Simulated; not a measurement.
The system is Te2Pd.

```
CELL_PARAMETERS angstrom
0.00000 3.33749 3.33749
3.33749 0.00000 3.33749
3.33749 3.33749 0.00000
ATOMIC_POSITIONS crystal
Pd 0.00000 0.00000 0.00000
Te 0.25000 0.25000 0.25000
Te 0.75000 0.75000 0.75000
```

Measurements of this composition are mostly on another form, of space group No. 164.

Base run:

- Program: an electronic-structure code
- Functional: PBEsol
- Potentials or basis: built-in PAW
- Cutoff: 420 eV (not typed: the program's choice for these potentials)
- k mesh: 5 × 5 × 5
- Occupations: gaussian, width 0.05 eV
- Spin: no spin polarisation
- Hubbard terms: Pd d U = 2 eV

Its results: band gap on the k mesh none (metal or under the smearing width); pressure -0.6 GPa.

Q: The run is repeated on the same cell with these changes: spin from no spin polarisation to collinear spin, program default start; hubbard terms from Pd d U = 2 eV to Pd d U = 7 eV. What comes out?

A: Band gap on the k mesh none (metal or under the smearing width); pressure -0.1 GPa; net moment 0.00 μB per cell.

Several settings changed at once, so the effect can't be laid on one alone.

Caveats: the PAW data sets come from PBE, with cores solved anew for the run's functional, which leaves a small shift of forces and pressure; the U is typed as a test and isn't derived for this compound; U without spin polarisation on a metal has little footing (some runs); the magnetic or orbital state may not be the lowest (some runs).

Timing: of two timed runs behind this (PBEsol+U single point; inputs of 3 atoms), the shorter took 1.9 s of wall time and the longer 2.4 s, on 2 threads of Arm Neoverse V1. Launch command: `dft run input.yaml --threads 2 --pin off --max-ram 5632MiB --backend cpu --events-out ev --progress --plain --runs-dir out`. The hosts were shared with other jobs. The program was a development build.
